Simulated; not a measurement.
Theory: DFT PBE, scalar-relativistic, plane waves, PAW. Settings: cutoff 420 eV, Γ-centred meshes spaced at most about 0.3 Å⁻¹, and about 0.25 Å⁻¹ or finer for metals (2π included), Gaussian smearing. No spin polarisation.

Temperature and zero-point effects are left out.

Compare these two cells of Ta3Si3N, each relaxed at this level.

A.

```
CELL_PARAMETERS angstrom
5.39561 0.00000 0.00000
-2.69781 4.67274 0.00000
0.00000 0.00000 4.06924
ATOMIC_POSITIONS crystal
Ta 0.33333 0.66667 0.50000
Ta 0.66667 0.33333 0.50000
Ta 0.00000 0.00000 0.50000
Si 0.35610 0.00000 0.00000
Si 0.00000 0.35610 0.00000
Si 0.64390 0.64390 0.00000
N 0.00000 0.00000 0.00000
```

B.

```
CELL_PARAMETERS angstrom
3.89357 2.24795 1.89381
-3.89357 2.24795 1.89381
0.00000 -4.49591 1.89381
ATOMIC_POSITIONS crystal
Ta 0.16781 0.55087 0.55087
Ta 0.55087 0.55087 0.16781
Ta 0.55087 0.16781 0.55087
Si 0.04815 0.70705 0.04815
Si 0.04815 0.04815 0.70705
Si 0.70705 0.04815 0.04815
N 0.18081 0.18081 0.18081
```

Question: Which would you expect to be lower, and how large is the difference?

Answer: B is lower, by 56 meV/atom. A has space group P-62m (No. 189), 14.7 Å³/atom and no gap on its mesh; B has space group R3m (No. 160), 14.2 Å³/atom and no gap. Counting Si or Ta atoms around N (for each partner element, those within 1.25 times its shortest distance or 1.15 times the sum of covalent radii, where it is the nearest in units of that sum or under 1.3; a plus sign parts groups by distance over the sum of covalent radii), A has N 2+3 and B has N 3+3. The denser one is the lower, and pressure would at first widen the difference. Both come from invented guesses.

These runs have no spin–orbit coupling, which can matter for Ta. Cells relaxed within their symmetry can be saddle points.
